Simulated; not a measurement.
Computed with DFT PBE, scalar-relativistic, plane waves, PAW. All cells share a 420 eV cutoff and Γ-centred k meshes spaced at most about 0.3 Å⁻¹ (about 0.25 or finer for metals, 2π included). No spin polarisation.

Temperature and zero-point effects are left out.

Problem. Order these relaxed structures of Li3B2 by energy, lowest first, with the energy over the lowest of them.
1.

```cif
data_structure
_symmetry_space_group_name_H-M 'Cmmm'
_symmetry_Int_Tables_number 65
_cell_length_a 3.1350
_cell_length_b 9.8472
_cell_length_c 4.0060
_cell_angle_alpha 90.000
_cell_angle_beta 90.000
_cell_angle_gamma 90.000
_cell_volume 123.67
loop_
_atom_site_label
_atom_site_type_symbol
_atom_site_symmetry_multiplicity
_atom_site_Wyckoff_symbol
_atom_site_fract_x
_atom_site_fract_y
_atom_site_fract_z
_atom_site_occupancy
Li1 Li 4 j 0.00000 0.85260 0.50000 1
Li2 Li 2 b 0.50000 0.00000 0.00000 1
B1 B 4 e 0.75000 0.75000 0.00000 1
```

2.

```cif
data_structure
_symmetry_space_group_name_H-M 'R-3m:H'
_symmetry_Int_Tables_number 166
_cell_length_a 2.3385
_cell_length_b 2.3385
_cell_length_c 30.2856
_cell_angle_alpha 90.000
_cell_angle_beta 90.000
_cell_angle_gamma 120.000
_cell_volume 143.43
loop_
_atom_site_label
_atom_site_type_symbol
_atom_site_symmetry_multiplicity
_atom_site_Wyckoff_symbol
_atom_site_fract_x
_atom_site_fract_y
_atom_site_fract_z
_atom_site_occupancy
Li1 Li 3 a 0.00000 0.00000 0.00000 1
Li2 Li 6 c 0.00000 0.00000 0.20986 1
B1 B 6 c 0.33333 0.66667 0.06316 1
```

Solution. 1 (0 meV/atom), 2 (853 meV/atom). Forms: cell 1 Cmmm; cell 2 R-3m. Counting B atoms around Li (those within 1.25 times the shortest such distance or 1.15 times the sum of covalent radii; the shortest distance is added where it is long for a bond; a slash parts the counts of unlike sites): cell 1 has Li 4/4 from 2.6 Å; cell 2 has Li 3/6. Cell 1 holds B–B chains (shortest 1.57 Å); in cell 2 the shortest B–B distance is 2.34 Å. Both come from invented guesses.

Cells relaxed within their symmetry can be saddle points. Some structure types and database cells were kept out of the candidates from the start, so a known form may be missing.
